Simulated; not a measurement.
Theory: DFT PBE, scalar-relativistic, plane waves, PAW. Several structures of ZrCl5 were relaxed, and the powder pattern of one of them was computed from 10° to 70° in 2θ (λ = 1.5406 Å; lines under 1 % are left out).

Cu Kα1 powder pattern (kinematic, no thermal factors).
```tsv
2θ (°)	relative intensity
12.51	100
17.24	12
21.35	23
21.75	21
25.16	6
30.66	17
33.49	16
34.88	9
37.20	12
37.91	10
38.14	5
41.48	7
43.50	3
44.33	13
46.24	6
47.90	5
49.14	10
49.71	5
52.64	4
54.86	3
55.11	2
56.68	3
57.61	11
59.21	6
59.71	3
59.88	2
59.95	2
64.56	2
68.31	4
```

**Question.** Which structure gives it?
A.

```cif
data_structure
_symmetry_space_group_name_H-M 'R-3m:H'
_symmetry_Int_Tables_number 166
_cell_length_a 9.0652
_cell_length_b 9.0652
_cell_length_c 7.5984
_cell_angle_alpha 90.000
_cell_angle_beta 90.000
_cell_angle_gamma 120.000
_cell_volume 540.76
loop_
_atom_site_label
_atom_site_type_symbol
_atom_site_symmetry_multiplicity
_atom_site_Wyckoff_symbol
_atom_site_fract_x
_atom_site_fract_y
_atom_site_fract_z
_atom_site_occupancy
Zr1 Zr 3 b 0.00000 0.00000 0.50000 1
Cl1 Cl 6 c 0.00000 0.00000 0.81478 1
Cl2 Cl 9 e 0.66667 0.83333 0.33333 1
```

B.

```cif
data_structure
_symmetry_space_group_name_H-M 'P-43m'
_symmetry_Int_Tables_number 215
_cell_length_a 6.8237
_cell_length_b 6.8237
_cell_length_c 6.8237
_cell_angle_alpha 90.000
_cell_angle_beta 90.000
_cell_angle_gamma 90.000
_cell_volume 317.73
loop_
_atom_site_label
_atom_site_type_symbol
_atom_site_symmetry_multiplicity
_atom_site_Wyckoff_symbol
_atom_site_fract_x
_atom_site_fract_y
_atom_site_fract_z
_atom_site_occupancy
Zr1 Zr 1 a 0.00000 0.00000 0.00000 1
Cl1 Cl 4 e 0.80279 0.80279 0.80279 1
Cl2 Cl 1 b 0.50000 0.50000 0.50000 1
```

C.

```cif
data_structure
_symmetry_space_group_name_H-M 'P-6m2'
_symmetry_Int_Tables_number 187
_cell_length_a 8.1669
_cell_length_b 8.1669
_cell_length_c 5.1397
_cell_angle_alpha 90.000
_cell_angle_beta 90.000
_cell_angle_gamma 120.000
_cell_volume 296.88
loop_
_atom_site_label
_atom_site_type_symbol
_atom_site_symmetry_multiplicity
_atom_site_Wyckoff_symbol
_atom_site_fract_x
_atom_site_fract_y
_atom_site_fract_z
_atom_site_occupancy
Zr1 Zr 1 a 0.00000 0.00000 0.00000 1
Cl1 Cl 3 j 0.83476 0.16523 0.00000 1
Cl2 Cl 1 b 0.00000 0.00000 0.50000 1
Cl3 Cl 1 f 0.66667 0.33333 0.50000 1
```

**Answer.** C. Its strongest line, at 2θ = 12.51°, has d = λ/(2 sin θ) = 7.073 Å and is the (1 0 0) reflection of the conventional P-6m2 cell with a = 8.167 Å, c = 5.140 Å. The others have their strongest lines at 19.6° (A); 18.4° (B).

The cells needn't be stable.
